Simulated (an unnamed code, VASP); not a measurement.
# CdS: VASP beside the unnamed code, part 2 of 2

Wanted: the spread between two codes on one cell, functional and k mesh. The cell is taken from a series of runs on this material, whose earlier steps may have relaxed, scaled, displaced or heated it; both programs get it as it stands.

VASP 6.6.1 and the unnamed code.

So far: The starting structure; VASP: relaxation of cell and atoms, PBEsol.

**3. The unnamed code: relaxation of cell and atoms, PBEsol**

Level of this step: the unnamed code beside VASP: Kohn-Sham DFT, plane waves, PBEsol (unnamed code).

The unnamed code runs on its PAW soft_1 files.

The same cell, functional, mesh and smearing now go to the unnamed code.

The input, input.yaml:

```yaml
crystal:
  lattice:
    - [8.272, 0.0, 0.0]
    - [-4.136, 7.16376214, 0.0]
    - [0.0, 0.0, 6.71]
  atoms:
    - { symbol: Cd, position: [0.16666667, 0.33333333, 0.0] }
    - { symbol: Cd, position: [0.33333333, 0.16666667, 0.5] }
    - { symbol: Cd, position: [0.16666667, 0.83333333, 0.0] }
    - { symbol: Cd, position: [0.33333333, 0.66666667, 0.5] }
    - { symbol: Cd, position: [0.66666667, 0.33333333, 0.0] }
    - { symbol: Cd, position: [0.83333333, 0.16666667, 0.5] }
    - { symbol: Cd, position: [0.66666667, 0.83333333, 0.0] }
    - { symbol: Cd, position: [0.83333333, 0.66666667, 0.5] }
    - { symbol: S, position: [0.33333333, 0.16666667, 0.12335304] }
    - { symbol: S, position: [0.16666667, 0.33333333, 0.62335304] }
    - { symbol: S, position: [0.33333333, 0.66666667, 0.12335304] }
    - { symbol: S, position: [0.16666667, 0.83333333, 0.62335304] }
    - { symbol: S, position: [0.83333333, 0.16666667, 0.12335304] }
    - { symbol: S, position: [0.66666667, 0.33333333, 0.62335304] }
    - { symbol: S, position: [0.83333333, 0.66666667, 0.12335304] }
    - { symbol: S, position: [0.66666667, 0.83333333, 0.62335304] }
kpoints:
  mp_grid: { grid: [4, 4, 4] }
scf:
  occupations: { method: fermi_dirac, width: 0.02 }
hamiltonian:
  xc: pbesol
  pseudopotentials: { kind: paw, paw: { folder: soft_1 }, xc_functional: pbe }
basis:
  ecutwfc: 600
output:
  forces: true
  stress: true
relax:
  f_tol: 0.005
  max_steps: 70
  cell: { stress_tol: 0.02, p_target: 0 }
```

Launch:

```
> dft run input.yaml --threads 4 --pin off --max-ram 10240MiB --backend cpu --events-out ev --progress --plain --runs-dir out
```

Numbers of over 12 decimals in the logs are rounded to 6 here.

Log:

```text
Engine: dft, aarch64-unknown-linux-gnu
Pseudopotentials: kind: paw
Pseudopotential: Cd, paw, valence charge 20, recommended cutoff 420 eV (normal), soft_1/Cd.paw
Pseudopotential: S, paw, valence charge 6, recommended cutoff 420 eV (normal), soft_1/S.paw
Functional definition: PBEsol
  exchange = pbesol_x
  correlation = pbesol_c
Crystal: 16 atoms, lattice volume = 397.625 Å³
Basis set: ecut = 600 eV, 13323 PW (Γ), exchange–correlation on 144×144×108 points (8 copies of the dense FFT grid, shifted against one another)
Bands: 125, of which v1, the nominal top of the filled ones, is band 104 counted from 1 (103 counted from 0)
Symmetry: 48 space group operations
Space group: P63mc (ITA 186), of the structure as read, at distance tolerance 7.4e-5 Å
k-points: 12 of 64 (time reversal used)
Non-local potential: Cd, projectors of the file, l = 0: 3, l = 1: 2, l = 2: 2, l = 3: 1
Non-local potential: S, projectors of the file, l = 0: 2, l = 1: 2, l = 2: 1
PAW form: soft (Blöchl's): semilocal exchange-correlation on the pseudo side does not see the compensation charge
PAW frozen core: Cd, regenerated for the run's functional, and the local potential with it (the file was generated under x = pbe(κ = 0.804, μ = 0.219515), c = pbe(β = 0.066725))
PAW frozen core: S, regenerated for the run's functional, and the local potential with it (the file was generated under x = pbe(κ = 0.804, μ = 0.219515), c = pbe(β = 0.066725))
PAW one-centre angular grid: Cd, 590 points (default); XC on 64 Gauss nodes
PAW one-centre angular grid: S, 110 points (default); XC on 64 Gauss nodes
Initial density: superposition of atomic densities (chi_scale 0.1, normalization cell, long waves kept (reshape's long-wave potential 0.00 eV rms))
Initial wavefunctions: pseudopotential atomic-orbital guess
Functional: x = pbesol(κ = 0.804, μ = 0.123457), c = pbesol(β = 0.046)
SCF iter   1: F=—  HF=-72562.783670 eV  |F-HF|=—  |Δ(HF+E_count)|=         —  Δρ=2.54e-2  dr2=1.98e0  ethr=3.10e-3  ⟨swp⟩=6.2  Hψ=5535  notcnv=0  defer=44
preconditioner: auto → Resta (q_TF=auto, 2.449 Å⁻¹)  ε∞=4.8  [insulator: Δε(μ)=1.266 eV  Ē_g=11.488 eV  σ=0.020 eV  W_gap=1.00  n_scr=94 (ndim 8)  ℏωp=22.3 eV  f_vac=0.073  D(μ)=0.00/eV (n_scr^D=0)  ε∞_Penn≈4.8]
SCF iter   2: F=—  HF=-72562.397189 eV  |F-HF|=—  |Δ(HF+E_count)|=   3.86e-1  Δρ=1.29e-2  dr2=5.27e-1  ethr=9.51e-4  ⟨swp⟩=2.5  Hψ=2526  notcnv=0  defer=165
SCF iter   3: F=—  HF=-72562.345232 eV  |F-HF|=—  |Δ(HF+E_count)|=   5.20e-2  Δρ=4.13e-3  dr2=6.16e-2  ethr=2.53e-4  ⟨swp⟩=2.0  Hψ=1710  notcnv=0  defer=165
SCF iter   4: F=—  HF=-72562.344087 eV  |F-HF|=—  |Δ(HF+E_count)|=   1.14e-3  Δρ=8.90e-4  dr2=4.02e-3  ethr=2.96e-5  ⟨swp⟩=2.0  Hψ=2190  notcnv=0  defer=165
SCF iter   5: F=—  HF=-72562.347975 eV  |F-HF|=—  |Δ(HF+E_count)|=   3.89e-3  Δρ=3.43e-4  dr2=7.17e-4  ethr=1.94e-6  ⟨swp⟩=2.2  Hψ=2091  notcnv=0  defer=165
SCF iter   6: F=—  HF=-72562.349166 eV  |F-HF|=—  |Δ(HF+E_count)|=   1.19e-3  Δρ=7.34e-5  dr2=2.18e-5  ethr=3.45e-7  ⟨swp⟩=2.0  Hψ=2269  notcnv=0  defer=165
SCF iter   7: F=—  HF=-72562.349230 eV  |F-HF|=—  |Δ(HF+E_count)|=   6.40e-5  Δρ=1.19e-5  dr2=8.05e-7  ethr=1.05e-8  ⟨swp⟩=2.0  Hψ=2295  notcnv=0  defer=165
SCF iter   8: F=-72562.349232 eV  HF=-72562.349232 eV  |F-HF|=7.12e-8  |Δ(HF+E_count)|=   2.01e-6  Δρ=2.96e-6  dr2=5.05e-8  ethr=4.81e-11  ⟨swp⟩=5.2  Hψ=5547  notcnv=0
SCF 1 converged in 8 iterations: F = -72562.349232 eV  dr2 = 5.05e-8
  greatest PAW one-centre occupation: 1.000 electrons in one spin orbital (limit 2), on the Cd atom at site 6 (counted from 0), in its partial waves of l = 0
relax step   1: F+E_penalty+E_count = -72562.34923189 eV  Δ(F+E_penalty+E_count) = +0.000e0 eV  max|allowed force component| = 1.848e-2 eV/Å  Δτ_max = 0.0000 Å  P = -0.344 GPa  Ω = 397.625 Å³  (8 SCF iters, dr2 threshold 1.00e-7 eV, accepted)
[...]
relax step   2: F+E_penalty+E_count = -72562.35230350 eV  Δ(F+E_penalty+E_count) = -3.072e-3 eV  max|allowed force component| = 3.672e-3 eV/Å  Δτ_max = 0.0006 Å  P = +0.034 GPa  Ω = 395.148 Å³  energy of the carried Pulay correction = +5.642e-5 eV  (5 SCF iters, dr2 threshold 4.75e-7 eV, accepted)
[...]
relax step   3: F+E_penalty+E_count = -72562.35233137 eV  Δ(F+E_penalty+E_count) = -2.787e-5 eV  max|allowed force component| = 1.537e-3 eV/Å  Δτ_max = 0.0001 Å  P = +0.001 GPa  Ω = 395.360 Å³  energy of the carried Pulay correction = +5.160e-5 eV  (4 SCF iters, dr2 threshold 7.99e-9 eV, accepted)
[...]
relax step   4: F+E_penalty+E_count = -72562.35228034 eV  Δ(F+E_penalty+E_count) = +5.103e-5 eV  max|allowed force component| = 1.534e-3 eV/Å  Δτ_max = 0.0000 Å  P = +0.001 GPa  Ω = 395.360 Å³  stress off target by 6.24e-3 GPa  SCF on the basis re-selected at this cell (its energy is not comparable with the rows above)  (5 SCF iters)
basis re-selected at this cell: Δ(F+E_penalty+E_count) = +5.103e-5 eV, ΔP = -0.000 GPa vs the last step (what re-selecting the basis moved, of the pressure what is left beyond the Pulay correction that the steps carried, after the strain that the cell walked since its last selection, with what the two solves' SCF thresholds leave and, on support functions, any second-order correction that the steps lacked; it is no m [...]
SCF converged after 5 iterations
Free energy (F): -72562.352280 eV
Harris-Foulkes:  -72562.352280 eV  (|F-HF|=1.46e-11)
Internal energy: -72562.352280 eV  (E = F + TS)
E sigma→0 (E₀):  -72562.352280 eV
Fermi energy:    7.409777 eV
--- Per-component energies (eV) ---
  E_band       = -4062.747067
  E_kinetic    = 4367.427496
  E_local      = -32310.365829  (includes V_loc(G=0)·N_el)
  E_nonlocal   = 1261.744438
  E_hartree    = 14685.145654
  E_xc         = -1947.528264
  E_vxc        = -2225.357530  (∫ρ·V_xc dr)
  E_paw        = -36973.571688  (= ΣΔE_a)
  E_vpaw       = -4526.486124  (= ΣTr[D̂ρ^β])
  E_aug_tail   = -0.000559  (compensation charges beyond the density's cutoff)
  E_ewald      = -21648.434810
  E_core_change = 3.231282  (= ΣΔE_core)
  E_smearing   = -0.000000  (= −TS)
  E_closure    = -0.000000  (closes the sum)
  Σ components = -72562.352280   (vs F -72562.352280, Δ=0.00e0)
--- Forces (eV/Å), atoms counted from 1 ---
  atom   1  Cd     0.00000000    -0.00000000     0.00153403
  atom   2  Cd     0.00000000     0.00000000     0.00153403
  atom   3  Cd     0.00000000    -0.00000000     0.00153403
  atom   4  Cd     0.00000000     0.00000000     0.00153403
  atom   5  Cd     0.00000000    -0.00000000     0.00153403
  atom   6  Cd     0.00000000     0.00000000     0.00153403
  atom   7  Cd    -0.00000000    -0.00000000     0.00153403
  atom   8  Cd     0.00000000     0.00000000     0.00153403
  atom   9  S     -0.00000000     0.00000000    -0.00153401
  atom  10  S     -0.00000000    -0.00000000    -0.00153401
  atom  11  S      0.00000000     0.00000000    -0.00153401
  atom  12  S     -0.00000000    -0.00000000    -0.00153401
  atom  13  S     -0.00000000     0.00000000    -0.00153401
  atom  14  S     -0.00000000    -0.00000000    -0.00153401
  atom  15  S     -0.00000000     0.00000000    -0.00153401
  atom  16  S     -0.00000000    -0.00000000    -0.00153401
  max |Σ_I F_I| component: 1.15e-7 eV/Å
--- Stress (GPa, compression-positive) ---
       -0.001641      -0.000000       0.000000
       -0.000000      -0.001641       0.000000
        0.000000       0.000000       0.006245
  P = ⅓ Tr σ = 0.0010 GPa (0.010 kbar)
--- Relaxed structure (3 steps of the walk, 3 accepted, 1 SCFs on fresh bases) ---
  F+E_penalty+E_count = -72562.35228034 eV   max|allowed force component| = 1.534e-3 eV/Å   (the final SCF, on the basis selected at the relaxed cell)
  cell:  # Å, volume = 395.3595 Å³
    - [8.248149, 4.413312574045851e-19, 4.321515845270468e-19]
    - [-4.124075, 7.143107, -2.1607579226352471e-19]
    - [3.5054849277051634e-19, 0, 6.710402]
  atoms:
    - { symbol: Cd, position: [0.166667, 0.333333, -8.018783268226676e-5] }
    - { symbol: Cd, position: [0.333333, 0.166667, 0.499920] }
    - { symbol: Cd, position: [0.166667, 0.833333, -8.018783268226676e-5] }
    - { symbol: Cd, position: [0.333333, 0.666667, 0.499920] }
    - { symbol: Cd, position: [0.666667, 0.333333, -8.018783268226678e-5] }
    - { symbol: Cd, position: [0.833333, 0.166667, 0.499920] }
    - { symbol: Cd, position: [0.666667, 0.833333, -8.018783268226678e-5] }
    - { symbol: Cd, position: [0.833333, 0.666667, 0.499920] }
    - { symbol: S, position: [0.333333, 0.166667, 0.123433] }
    - { symbol: S, position: [0.166667, 0.333333, 0.623433] }
    - { symbol: S, position: [0.333333, 0.666667, 0.123433] }
    - { symbol: S, position: [0.166667, 0.833333, 0.623433] }
    - { symbol: S, position: [0.833333, 0.166667, 0.123433] }
    - { symbol: S, position: [0.666667, 0.333333, 0.623433] }
    - { symbol: S, position: [0.833333, 0.666667, 0.123433] }
    - { symbol: S, position: [0.666667, 0.833333, 0.623433] }
```

Together with a second run for the bands and any earlier pass of the relaxation (not shown), it took 2.2 min on 4 threads of Arm Neoverse V2, shared host.

**4. Comparison**

Known differences besides the potentials themselves: the data sets hold 208 valence electrons in the unnamed code (on its PAW soft_1 files) and 144 in VASP; the cutoff is 600 eV in the unnamed code and 500 eV in VASP; the unnamed code makes its cores anew for this functional, VASP keeps those of its PBE data sets; the unnamed code adds a Pulay correction to the stress that steers its cell, VASP none. Total energies have different zeros and are not compared.

The two programs side by side:

```csv
quantity,unnamed code,VASP,difference
volume (Å³),395.36,397.86,-0.63 %
"edge a after relaxation, in the typed setting (Å)",8.248,8.268,-0.24 %
"edge c after relaxation, in the typed setting (Å)",6.710,6.720,-0.14 %
```

**5. Results**

```
difference in volume (relaxation of cell and atoms, PBEsol) : -0.63 %
```

**Reading.** The difference in volume is -0.63 % (relaxation of cell and atoms, PBEsol), within the 1.2 % picked in this series as the mark of a large difference, as far as the stopping tolerances let one tell. The data sets hold unlike numbers of valence electrons (208 in the unnamed code and 144 in VASP), so part of the differences may come from the potentials. How closely two codes agree says nothing of how well the functional describes the real material.

[Lines on the potential files, build, host, timing and source positions are cut from VASP's logs without a mark.]

[Logs are printed without paths, hosts, clocks, repeated set-up lines and the standing remarks that a program may print on its own settings, such as how far it seeks lower states.]

[Hosts, paths, dates, database ids (printed as entryN), source tags and the programs' standing remarks are cut or masked in the printed files.]

[VASP runs that did not converge can be left out without a line of their own.]
